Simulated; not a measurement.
# Equation of state of lutetium, hcp

These are results of DFT, PBEsol, plane waves (420 eV) with PAW, scalar-relativistic, not measurements. (PAW data from PBE, frozen cores regenerated.)

The cell is scaled uniformly from the relaxed one, with fractional coordinates and shape fixed. Energies are extrapolated to zero smearing, pressures are those at the given smearing. Magnetic state: spin not included.

```json
{"V (Å³/atom)": "24.233", "E − E₀ (meV/atom)": "71.7", "P (GPa)": "7.82"}
{"V (Å³/atom)": "25.334", "E − E₀ (meV/atom)": "29.4", "P (GPa)": "4.77"}
{"V (Å³/atom)": "26.436", "E − E₀ (meV/atom)": "6.5", "P (GPa)": "2.19"}
{"V (Å³/atom)": "27.537", "E − E₀ (meV/atom)": "0.0", "P (GPa)": "0.03"}
{"V (Å³/atom)": "28.639", "E − E₀ (meV/atom)": "7.2", "P (GPa)": "-1.79"}
{"V (Å³/atom)": "29.740", "E − E₀ (meV/atom)": "26.0", "P (GPa)": "-3.32"}
{"V (Å³/atom)": "30.842", "E − E₀ (meV/atom)": "54.4", "P (GPa)": "-4.60"}
```

(1) Fit a third-order Birch-Murnaghan equation.

## Answers

(1) V₀ = 27.48 Å³/atom, B₀ = 50 GPa, B₀′ = 3.3.

Time and hardware: 7 timed runs behind this (PBEsol equation of state; inputs of 2 atoms) took 3.5 to 6.2 s of wall time each (median 5 s), on 4 threads (processor not recorded). The program was a development build.
